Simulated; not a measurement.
# Relaxation: GdCo3B2

Input:

```yaml
crystal:
  lattice:
    - [2.501058, 4.327695, 0.052979]
    - [-2.55781, 4.36046, 0.008386]
    - [0.026708, 0.02122, 3.090821]
  atoms:
    - { symbol: Gd, position: [0.014781, 0.990296, 0.975346] }
    - { symbol: B, position: [0.357263, 0.321129, 0.987994] }
    - { symbol: B, position: [0.666909, 0.671604, 0.980747] }
    - { symbol: Co, position: [0.482312, 0.525418, 0.478759] }
    - { symbol: Co, position: [0.492718, 0.004724, 0.531089] }
    - { symbol: Co, position: [0.015207, 0.483825, 0.473724] }
kpoints:
  mp_grid: { grid: [4, 4, 6], shift: [0.0, 0.0, 0.5] }
magnetization:
  spin_polarized: true
scf:
  occupations: { method: fermi_dirac }
  lower_state_search: "off"
hamiltonian:
  pseudopotentials: { kind: paw }
  xc: pbe
basis:
  ecutwfc: 420
  fft_grid_basis: typed
relax:
  max_steps: 80
  f_tol: 0.03
output:
  forces: true
  stress: true
  eigenvalues: true
  populations: true
  elf: true
  write_potential: true
  volumetric_format: npy
  dos:
    e_range: [-12, 8]
    de: 0.05
    projected: { site_lists: { B: [B], Co: [Co], Gd: [Gd] } }
  bader: false
checkpoint:
  read: saved_state
```

Launch command:

```bash
dft run input.yaml --threads 2 --pin off --max-ram 4096MiB --backend cpu --events-out ev --progress --plain --runs-dir out
```

Origin of the cell: a strained cell with displaced atoms, so it need not be a known compound.

The smearing width isn't typed, so it takes its default of 0.1 eV.

The saved state is a converged single point of the same cell, with its larger moments on Gd1 up.

Output (shortened):

```
Warning: output.stress: scf.convergence.dr2_threshold = 1e-7 eV (the SCF's general default) is looser than the 6e-10 eV advised for a printed stress (1e-10 eV for each atom of the cell: 6). W […]
Gd: projections on atomic orbitals take those of the free atom [Kr 4d10] 4f7 5s2 5p6 5d1 6s2, of charge +0.00 (hamiltonian.pseudopotentials.projection_atoms); the dataset's partial waves leav […]
Pseudopotentials: kind: paw
Pseudopotential: Gd, paw, valence charge 18, recommended cutoff 420 eV (normal), Gd.paw
Pseudopotential: B, paw, valence charge 3, recommended cutoff 420 eV (normal), B.paw
Pseudopotential: Co, paw, valence charge 17, recommended cutoff 420 eV (normal), Co.paw
Functional definition: PBE
  exchange = pbe_x(kappa = kappa, mu = beta*pi^2/3)
  correlation = pbe_c(beta = beta)
Crystal: 6 atoms, lattice volume = 67.913 Å³
Basis set: ecut = 420 eV, 1329 PW (Γ), exchange–correlation on 72×72×48 points (8 copies of the dense FFT grid, shifted against one another)
[… 11 lines left out …]
Initial density: read from a saved state, or passed on in memory by an earlier SCF of this step, an earlier step, the calling program or the single point that the run made first
Functional: x = pbe(κ = 0.804, μ = 0.219515), c = pbe(β = 0.066725)
SCF iter   1: F=—  HF=-25022.314872 eV  Δρ=3.06e-2  dr2=9.87e-2  dr2_m=5.31e-1  M=6.838 μB ∫|m|=7.353 μB
SCF iter   2: F=—  HF=-25023.470896 eV  Δρ=2.29e-2  dr2=6.83e-2  dr2_m=2.61e-1  M=6.833 μB ∫|m|=7.370 μB
SCF iter   3: F=—  HF=-25024.529272 eV  Δρ=1.41e-2  dr2=1.46e-1  dr2_m=7.46e-2  M=6.843 μB ∫|m|=7.375 μB
SCF iter   4: F=—  HF=-25025.056786 eV  Δρ=2.47e-2  dr2=1.26e0  dr2_m=1.77e-3  M=6.830 μB ∫|m|=7.361 μB  defer=209  recentre
SCF iter   5: F=—  HF=-25025.014254 eV  Δρ=1.46e-3  dr2=4.33e-3  dr2_m=1.24e-4  M=6.830 μB ∫|m|=7.359 μB  defer=212
SCF iter   6: F=—  HF=-25025.014943 eV  Δρ=1.82e-3  dr2=7.04e-3  dr2_m=5.76e-5  M=6.829 μB ∫|m|=7.358 μB  defer=212
[… 2 lines left out …]
SCF iter   9: F=—  HF=-25025.014299 eV  Δρ=2.07e-4  dr2=6.84e-5  dr2_m=7.02e-7  M=6.827 μB ∫|m|=7.352 μB  defer=212
SCF iter  10: F=—  HF=-25025.014296 eV  Δρ=6.21e-5  dr2=6.59e-6  dr2_m=3.04e-7  M=6.826 μB ∫|m|=7.351 μB  defer=212
SCF iter  11: F=—  HF=-25025.014296 eV  Δρ=3.45e-5  dr2=1.14e-6  dr2_m=1.25e-7  M=6.826 μB ∫|m|=7.350 μB  defer=212
SCF iter  12: F=—  HF=-25025.014297 eV  Δρ=9.09e-5  dr2=1.57e-5  dr2_m=1.27e-7  M=6.827 μB ∫|m|=7.350 μB  defer=212  recentre
SCF iter  13: F=—  HF=-25025.014296 eV  Δρ=2.76e-5  dr2=1.04e-6  dr2_m=6.47e-8  M=6.827 μB ∫|m|=7.350 μB  defer=212
SCF iter  14: F=-25025.014296 eV  HF=-25025.014296 eV  Δρ=1.08e-5  dr2=9.70e-8  dr2_m=3.49e-8  M=6.827 μB ∫|m|=7.349 μB
relax step   1: F+E_penalty+E_count = -25025.014296 eV  Δ(F+E_penalty+E_count) = +0.000e0 eV  max|allowed force component| = 1.295e0 eV/Å  Δτ_max = 0.0000 Å  (14 SCF iters, accepted)
relax step   2: F+E_penalty+E_count = -25025.173425 eV  Δ(F+E_penalty+E_count) = -1.591e-1 eV  max|allowed force component| = 7.421e-1 eV/Å  Δτ_max = 0.1514 Å  (14 SCF iters, dr2 threshold 1.00e-4 eV, accepted)
relax step   3: F+E_penalty+E_count = -25025.289274 eV  Δ(F+E_penalty+E_count) = -1.158e-1 eV  max|allowed force component| = 2.483e-2 eV/Å  Δτ_max = 0.0926 Å  (15 SCF iters, dr2 threshold 3.44e-5 eV, accepted)
relax step   4: F+E_penalty+E_count = -25025.289275 eV  Δ(F+E_penalty+E_count) = -7.760e-7 eV  max|allowed force component| = 2.484e-2 eV/Å  Δτ_max = 0.0000 Å  (5 SCF iters, accepted)
SCF 4 converged in 5 iterations: F = -25025.289275 eV  dr2 = 7.38e-8
SCF converged after 5 iterations
Magnetization: 6.7763 μB (40.8881 up, 34.1119 down)
Absolute magnetization: 7.4137 μB (∫|ρ↑−ρ↓|, with the PAW one-centre terms)
Spin contamination: 0.3698 ħ² per cell (⟨S²⟩ above its minimum at these occupations)
Per-site moments (μB) at R_I (Å): [(6.937824, 1.193740), (-0.005262, 0.865779), (-0.005230, 0.863178), (-0.099536, 0.865956), (-0.092061, 0.873670), (-0.099509, 0.863178)]
Free energy (F): -25025.289275 eV
Harris-Foulkes:  -25025.289275 eV  (|F-HF|=5.53e-8)
Internal energy: -25025.153366 eV  (E = F + TS)
E sigma→0 (E₀):  -25025.221320 eV
Entropy (-TS):   -0.135909 eV (-22.652 meV/atom)
Fermi energy:    16.941783 eV
--- Per-component energies (eV) ---
  E_band       = -675.544541
  E_kinetic    = 1868.533519
  E_local      = -11400.876033  (includes V_loc(G=0)·N_el)
  E_nonlocal   = 1668.798589
  E_hartree    = 4855.664910
  E_xc         = -778.517081
  E_vxc        = -950.278629  (∫ρ·V_xc dr)
  E_paw        = -11149.850354  (= ΣΔE_a)
  E_vpaw       = -1573.052823  (= ΣTr[D̂ρ^β])
  E_aug_tail   = 0.000197  (compensation charges beyond the density's cutoff)
  E_ewald      = -10088.907112
  E_smearing   = -0.135909  (= −TS)
  Σ components = -25025.289275   (vs F -25025.289275, Δ=0.00e0)
--- Forces (eV/Å), atoms counted from 1 ---
  atom   1  Gd    -0.006361    -0.010174     0.002748
  atom   2  B     -0.009643     0.009013     0.019570
  atom   3  B     -0.009500     0.001894    -0.006565
  atom   4  Co     0.003340     0.011945     0.016667
  atom   5  Co    -0.002647     0.002179    -0.016627
  atom   6  Co     0.024848    -0.014831    -0.015817
  max |Σ_I F_I| component: 3.70e-5 eV/Å
--- Stress (GPa, compression-positive) ---
       -5.351366       1.651666      -1.959465
        1.651666      -3.236020      -1.597862
       -1.959464      -1.597862      -7.620440
  P = ⅓ Tr σ = -5.4026 GPa (-54.026 kbar)
--- Relaxed structure (4 steps of the walk, 4 accepted, 0 SCFs on fresh bases) ---
  F+E_penalty+E_count = -25025.289275 eV   max|allowed force component| = 2.484e-2 eV/Å
  atoms:
    - { symbol: Gd, position: [0.005127, 0.999715, 0.987913] }
    - { symbol: B, position: [0.338241, 0.332751, 0.987343] }
    - { symbol: B, position: [0.671900, 0.665154, 0.988268] }
    - { symbol: Co, position: [0.504622, 0.499488, 0.487071] }
    - { symbol: Co, position: [0.504765, -0.000451, 0.488578] }
    - { symbol: Co, position: [0.004535, 0.500339, 0.488486] }
--- Löwdin populations: 6 sites ---
  site symbol       q [e]    m [muB]
     0     Gd     17.9157     7.0856
     1      B      3.7618    -0.0072
     2      B      3.7618    -0.0072
     3     Co     16.4029    -0.1022
     4     Co     16.4026    -0.0943
     5     Co     16.4030    -0.1023
  spilling = 0.004696 (of n_electrons = 75.000000)
```

Before:

Space group P1 (No. 1); the run's cell has a = 4.999 Å, b = 5.055 Å, c = 3.091 Å, α = 89.82°, β = 88.80°, γ = 60.42°. Shortest distances: B–Co 1.98 Å, Co–Co 2.43 Å, Co–Gd 2.76 Å, B–Gd 2.84 Å, B–B 2.86 Å, Gd–Gd 3.09 Å.

The relaxed structure.

Space group P-1 (No. 2); the run's cell has a = 4.999 Å, b = 5.055 Å, c = 3.091 Å, α = 89.82°, β = 88.80°, γ = 60.42°. Shortest distances: B–Co 2.09 Å, Co–Co 2.50 Å, B–B 2.89 Å, B–Gd 2.89 Å, Co–Gd 2.91 Å, Gd–Gd 3.09 Å.

- Free energy lowered by: 45.8 meV/atom
- Final pressure: -5.40 GPa
- Relaxation steps listed: 4
- Gap on the mesh: none (metal)
- Site moments at the end (small spheres, which read low): Gd1 +6.9 μB
- Total moment: 6.78 μB

Caveats: f shells without a U or exact exchange are poorly placed; no spin-orbit coupling, though heavy elements are present; the SCF threshold is looser than advised for a stress; the k mesh is coarse if the cell is a metal.

The run took 2.8 min on 2 threads of Arm Neoverse V2, with other jobs on the host, peak memory 0.55 GiB, from a saved density.
